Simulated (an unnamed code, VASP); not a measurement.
**GaP: VASP beside the unnamed code**

The input INCAR:

```
PREC     = Accurate       # precision mode
ENCUT    = 520            # plane-wave cutoff, eV
EDIFF    = 1E-7           # SCF threshold, eV
ISMEAR   = 0              # smearing method
SIGMA    = 0.05           # smearing width, eV
LREAL    = False          # projectors in reciprocal space
LASPH    = True           # aspherical terms in the spheres
NELM     = 60             # most SCF steps
ALGO     = Normal         # electronic algorithm
ISIF     = 2              # what is computed and relaxed
LWAVE    = False          # write WAVECAR
LCHARG   = False          # write CHGCAR
LDIPOL   = True         
IDIPOL   = 3            
DIPOL    = 0.5 0.5 0.257
GGA      = PE             # functional
IVDW     = 12             # dispersion correction
NBANDS   = 16             # bands
```

File KPOINTS:

```
Automatic mesh
0
Gamma
  9 9 1
```

The input POSCAR:

```
GaP
1.0
    3.8810979809      0.0000000000      0.0000000000
   -1.9405489905      3.3611294461      0.0000000000
    0.0000000000      0.0000000000     18.2908084212
Ga P
1 1
Direct
    0.3333333333      0.6666666667      0.2676428563
    0.6666666667      0.3333333333      0.2460252109
```

Input for the unnamed code:

```yaml
crystal:
  lattice:
    - [3.8810982389, 0.0, 0.0]
    - [-1.9405491194, 3.3611296695, 0.0]
    - [0.0, 0.0, 18.2908067488]
  atoms:
    - { symbol: Ga, position: [0.3333333333, 0.6666666667, 0.2676428351] }
    - { symbol: P, position: [0.6666666667, 0.3333333333, 0.2460252334] }
basis:
  ecutwfc: 420
kpoints:
  mp_grid: { grid: [9, 9, 1] }
hamiltonian:
  xc: pbe
  dispersion: d3bj
scf:
  occupations: { method: gaussian, width: 0.05 }
output:
  forces: true
  eigenvalues: true
efield:
  axis: 3
  dipole_correction: true
  ramp_width: 0.04
```

Alike in both runs: task single point; functional PBE; dispersion D3(BJ); k mesh 9 × 9 × 1; occupations gaussian, width 0.05 eV; no spin polarisation.

|  | VASP | unnamed code |
| --- | --- | --- |
| version | VASP 6.6.1 | unnamed code |
| potentials or method | VASP PAW PBE potentials, release 64 (Ga_d, P) | scalar-relativistic, plane waves, PAW |
| plane-wave cutoff (eV) | 520 | 420 |
| valence electrons in the cell | 18 | 18 |

```csv
,VASP,unnamed code,unnamed code less VASP
gap on the k mesh at the Fermi level (eV),1.77,1.76,-0.011
least direct gap on the mesh (eV),2.19,2.19,-0.004
```
